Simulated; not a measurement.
All numbers below come from an electronic-structure code, DFT PBE, scalar-relativistic, plane waves, PAW. All cells share a 420 eV cutoff and Γ-centred k meshes spaced at most about 0.3 Å⁻¹ (2π included). No spin polarisation in the final relaxations.

Temperature and zero-point effects are left out.

Two relaxed structures of HfSnO₄:

A.

```
CELL_PARAMETERS angstrom
3.62409 0.00000 0.00000
0.00000 3.62409 0.00000
0.00000 0.00000 5.12387
ATOMIC_POSITIONS crystal
Hf 0.00000 0.00000 0.00000
Sn 0.50000 0.50000 0.50000
O 0.50000 0.00000 0.24871
O 0.00000 0.50000 0.75129
O 0.50000 0.00000 0.75129
O 0.00000 0.50000 0.24871
```

B.

```
CELL_PARAMETERS angstrom
3.55631 0.00000 0.00000
0.02189 3.74599 0.00000
0.26993 1.00157 5.46904
ATOMIC_POSITIONS crystal
Hf 0.51065 0.43493 0.48712
Sn 0.97123 0.06618 0.01137
O 0.52898 0.98509 0.32742
O 0.00753 0.51683 0.17861
O 0.99562 0.47300 0.66173
O 0.48599 0.02396 0.83374
```

Question: Which would you expect to be lower, and how large is the difference?

Answer: B is lower, by 110 meV/atom. A has Hf and Sn ordered on fluorite sites, space group P4/mmm (No. 123), 11.2 Å³/atom and a gap of 0.70 eV on its mesh; B has space group P1 (No. 1), 12.1 Å³/atom and a gap of 2.02 eV. Counting O atoms around Hf and Sn (those within 1.25 times the shortest such distance or 1.15 times the sum of covalent radii), A has Hf 8, Sn 8 and B has Hf 7, Sn 6. The lower one is the more open, so pressure narrows the difference. In A, around Hf lie 8 O at 2.22 Å; around Sn lie 8 O at 2.22 Å; around O lie 2 Hf at 2.22 Å, 2 Sn at 2.22 Å and 6 O at 2.55–2.58 Å. In B, around Hf lie 4 O at 2.04–2.09 Å, 1 O at 2.24 Å, 1 O at 2.38 Å and 1 O at 2.52 Å; Sn is surrounded by 4 O at 2.05–2.11 Å, 2 O at 2.24–2.28 Å and 1 O at 2.69 Å; O on its first site is surrounded by 2 Hf at 2.04–2.09 Å, 1 Sn at 2.28 Å, 4 O at 2.62–2.76 Å and 1 Sn at 2.69 Å; 3 more sites not described. Both come from invented guesses. A third cell relaxed alike, in Cmmm, lies 76 meV/atom below the lower of the two.

Spin–orbit coupling, which can matter for Hf, is left out. Kohn–Sham gaps at this level usually fall short of measured ones. Cells relaxed within their symmetry can be saddle points.

Timing: 3 of the runs behind this (PBE cell relaxation; inputs of 6 atoms) took 11 to 59 s of wall time each, on one thread of AMD EPYC 9R45 (Zen 5). Launch command: `dft run input.yaml --threads 1 --pin off --max-ram 2560MiB --backend cpu --events-out ev --progress --plain --runs-dir out`. The hosts were shared with other jobs. The program was a development build.
